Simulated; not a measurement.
## Ta3AlN4: competing structures

These are results of DFT PBE, scalar-relativistic, plane waves, PAW, not measurements. Settings: cutoff 420 eV, Γ-centred meshes spaced at most about 0.3 Å⁻¹, and about 0.25 Å⁻¹ or finer for metals (2π included), Gaussian smearing. No spin polarisation.

Formation energies are uncorrected and refer to the elements' standard structures at the same level (N₂ as a molecule).

All energies are static (0 K, no zero-point motion). The comparison covers the computed candidates alone. Spin–orbit coupling, which can matter for Ta, is left out.

Invented guesses were relaxed alike, and ends that match in structure were merged. ΔE counts from the first row. Coordination counts N atoms around Al and Ta (those within 1.25 times the shortest such distance or 1.15 times the sum of covalent radii). The ends were matched against large subsets of the Crystallography Open Database and the Materials Project, so a missing match doesn't prove that a structure is unreported.

```json
{"#": "1", "reached from": "Ta and Al ordered on tungsten carbide sites", "type and space group": "P-6m2 (No. 187)", "atoms": "8", "Å³/atom": "10.5", "coordination": "Ta 6, Al 6", "ΔE (meV/atom)": "0", "gap on mesh (eV)": "0.00", "in databases": "no match"}
{"#": "2", "reached from": "Ta and Al ordered on nickel arsenide sites", "type and space group": "P-3m1 (No. 164)", "atoms": "8", "Å³/atom": "10.3", "coordination": "Ta 6, Al 6", "ΔE (meV/atom)": "53", "gap on mesh (eV)": "0.00", "in databases": "no match"}
{"#": "3", "reached from": "Ta and Al ordered on rock salt sites", "type and space group": "Cmmm (No. 65)", "atoms": "8", "Å³/atom": "10.3", "coordination": "Ta 6, Al 6", "ΔE (meV/atom)": "86", "gap on mesh (eV)": "0.00", "in databases": "no match"}
{"#": "4", "reached from": "Ta and Al ordered on rock salt sites", "type and space group": "Pm-3m (No. 221)", "atoms": "8", "Å³/atom": "10.5", "coordination": "Ta 6, Al 6", "ΔE (meV/atom)": "249", "gap on mesh (eV)": "0.00", "in databases": "no match"}
```

The lowest: Space group P-6m2 (No. 187), hexagonal, a = 2.934 Å, c = 11.264 Å. Around Ta on a site of symmetry 3m lie 6 N at 2.23 Å, 1 Al at 2.73 Å and 7 Ta at 2.90–2.93 Å; around Ta on a site of symmetry -6m2 lie 6 N at 2.23 Å and 8 Ta at 2.90–2.93 Å; around Al lie 6 N at 2.13 Å and 2 Ta at 2.73 Å; N on its first site is surrounded by 3 Al at 2.13 Å and 3 Ta at 2.23 Å; around N on its second site lie 6 Ta at 2.23 Å. Its energy over the elements is −0.98 eV/atom. Whether it is stable depends on the other phases of the system, which aren't compared here. An observed structure of this formula, if there is one, may be missing.

```
Ta Al N
1.0
     2.93432    0.00000    0.00000
    -1.46716    2.54120    0.00000
     0.00000    0.00000   11.26375
Ta Al N
3 1 4
Direct
  0.00000 0.00000 0.24252
  0.00000 0.00000 0.50000
  0.00000 0.00000 0.75748
  0.00000 0.00000 0.00000
  0.66667 0.33333 0.88607
  0.66667 0.33333 0.11393
  0.66667 0.33333 0.37138
  0.66667 0.33333 0.62862
```

The second: Space group P-3m1 (No. 164), trigonal, a = 2.911 Å, c = 11.282 Å. Around Ta on a site of symmetry -3m lie 6 N at 2.23 Å and 8 Ta at 2.91–2.96 Å; Ta on a site of symmetry 3m is surrounded by 6 N at 2.25–2.26 Å, 1 Al at 2.68 Å and 7 Ta at 2.91–2.96 Å; around Al lie 6 N at 2.05 Å and 2 Ta at 2.68 Å; N on its first site has 3 Al at 2.05 Å and 3 Ta at 2.26 Å; 1 more site not described. Counting N atoms around Al and Ta, the first and the second both have Ta 6, Al 6. Cells relaxed within their symmetry can be saddle points. Some types were kept out of the candidates beforehand, so the set may lack a known form.
